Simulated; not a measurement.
# Two states of Cs$_{2}$CrF$_{5}$

```
F Cr Cs
1.0
    -0.12753    4.21356    4.51117
     4.13271   -0.03658    4.42021
     4.38302    4.37292   -0.28689
F Cr Cs
5 1 2
Direct
  0.78842 0.17759 0.20332
  0.19888 0.75690 0.22967
  0.21093 0.75138 0.83905
  0.79675 0.17254 0.81955
  0.18519 0.19945 0.81524
  0.03349 0.97635 0.02935
  0.24323 0.22451 0.25676
  0.76144 0.78831 0.74999
```

Level: r2SCAN, with U_eff = 4.2 eV on Cr d (all-electron-ortho-atomic projectors); 500 eV; 4×4×4 (shifted by 0, 0, 0.5 steps) mesh; fermi-dirac occupations (width 0.1 eV); the program, fixed geometry.

State A: Cr6 up (collinear spin). State B: no moments (no spin polarisation).

Problem. Which state is lower, and how do they differ?

Solution. State A is lower by 412.0 meV an atom at zero smearing; in free energy at this smearing B lies +403.4 meV an atom from A.

```json
{"state": "A", "free energy (meV/atom)": "0.0", "largest moment in a small sphere (μB)": "2.02", "net moment (μB/cell)": "3.00", "gap on mesh (eV)": "3.40", "pressure (GPa)": "13.0", "largest force (eV/Å)": "9.97"}
{"state": "B", "free energy (meV/atom)": "403.4", "largest moment in a small sphere (μB)": "0.00", "net moment (μB/cell)": "0.00", "gap on mesh (eV)": "metal", "pressure (GPa)": "11.6", "largest force (eV/Å)": "8.69"}
```

Origin: a cell with a point defect, so it need not be a known compound. Caveats: an odd or shifted mesh can miss the band edges, so this level's true gap may be smaller; atoms or cell far from equilibrium; odd electron count without spin polarisation, so a magnetic state may lie lower; the Fermi level lies in a narrow band between gaps, which spin or distortion may split; the k mesh is coarse if the cell is a metal.

Run times: of two timed runs behind this (inputs of 8 atoms), the shorter needed 3.9 min of wall time and the longer 5 min, on one thread (processor not recorded). The program was a development build.
